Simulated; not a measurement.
This ZrAl3N4 structure is the end of a relaxation. The cell was found from a structure generator's guess, not taken from experiment.

Level of theory: DFT PBE, scalar-relativistic, plane waves, PAW. Cutoff 420 eV, Γ-centred mesh, Gaussian smearing, no spin polarisation.

```
Zr Al N
1.0
     3.16516    0.00000    0.00000
     0.00000    3.16516    0.00000
     0.00000    0.00000    9.44039
Zr Al N
1 3 4
Cartesian
  1.5826 1.5826 0.0000
  0.0000 0.0000 6.8755
  0.0000 0.0000 2.5649
  1.5826 1.5826 4.7202
  1.5826 0.0000 7.9646
  0.0000 1.5826 1.4758
  1.5826 0.0000 3.6399
  0.0000 1.5826 5.8005
```

Formation energies are uncorrected and refer to the elements' standard structures at the same level (N₂ as a molecule).

Question: What space group does it have?

Answer: P-4m2 (No. 115), with Zr and Al ordered on zinc blende sites. Conventional cell: a = 3.165 Å, c = 9.440 Å. Zr has 4 N at 2.16 Å and 4 Zr at 3.17 Å; Al on a site of symmetry 2mm has 4 N at 1.91–1.92 Å; around Al on a site of symmetry -4m2 lie 4 N at 1.92 Å; N on its first site has 2 Al at 1.92 Å and 2 Zr at 2.16 Å; 1 more site not described.

Question: What is its formation energy per atom?

Answer: −1.17 eV/atom. A negative formation energy is needed for stability but isn't enough: competing phases decide.

Question: Is it a metal?

Answer: Yes, bands cross the Fermi level on the 12×12×4 mesh.

The last run used a 12×12×4 mesh (in the run's order of axes) for its 8-atom cell and Gaussian smearing of 0.10 eV. The cell is a metal run without spin; a magnetic state may lie lower. Symmetry constrained the relaxation, so the result can be a saddle point.

Wall-clock times with 8 atoms in the input, where recorded: PBE single point (2 runs), 11 to 33 s each; PBE cell relaxation (2 runs), 1.7 to 6 min each. They ran on one thread of Intel Xeon at 2.5 GHz (Skylake/Cascade Lake). Launch command: `dft run input.yaml --threads 1 --pin off --max-ram 2560MiB --backend cpu --events-out ev --progress --plain --runs-dir out`. This isn't a like-for-like benchmark. The hosts were shared, and the program was a development build.
